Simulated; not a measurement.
Level of theory: DFT PBE, scalar-relativistic, plane waves, PAW. Cutoff 420 eV, Γ-centred meshes of about 0.25 Å⁻¹ or finer for metals and 0.3 Å⁻¹ for insulators (2π included), Gaussian smearing. No spin polarisation.

A search over trial structures of Si4N gave this relaxed cell.

```
Si N
1.0
     2.78838    0.00000    0.00000
     1.39440    2.41451    0.00000
     0.34587    0.10412   22.52896
Si N
8 2
Cartesian
  2.2626 1.2582 12.5132
  2.2656 1.2603 14.9701
  2.2644 1.2594 19.8687
  2.2637 1.2589 17.4691
  2.2661 1.2605 10.0158
  2.2631 1.2584 7.5588
  2.2643 1.2593 2.6602
  2.2649 1.2597 5.0599
  0.8702 0.4546 20.4804
  3.6585 2.0640 2.0485
```

Task: Does it survive phonon and random-displacement tests?

Result: As far as tested, yes. The phonons at Γ show no imaginary mode. (Phonon run: 12×12×2 k mesh, Gaussian smearing of 0.10 eV.) After random moves of the atoms it relaxes back. Other q points weren't tested. The optical modes at Γ run from 40 to 878 cm⁻¹. Around Si on its first site lie 2 Si at 2.46–2.50 Å and 6 Si at 2.79 Å; Si on its second site is surrounded by 2 Si at 2.46–2.50 Å and 6 Si at 2.79 Å; Si on its third site has 3 N at 1.72 Å and 1 Si at 2.40 Å; around N lie 3 Si at 1.72 Å; 1 more site not described.

No dispersion correction is applied, so the spacing and binding between layers, chains or molecules are poorly described. Phonons of metals hang on the k mesh and the smearing.

Wall-clock times, where recorded: PBE cell relaxation (10 atoms), 3.3 min on one thread; PBE phonon run, 5.3 min on 3 threads. They ran on Intel Xeon Platinum 8375C (Ice Lake). Launch command of the longer: `dft run input.yaml --threads 3 --pin off --max-ram 7680MiB --backend cpu --events-out ev --progress --plain --runs-dir out`. Each time covers all that its run computed. The hosts were shared, so the times are rough. The program was a development build.
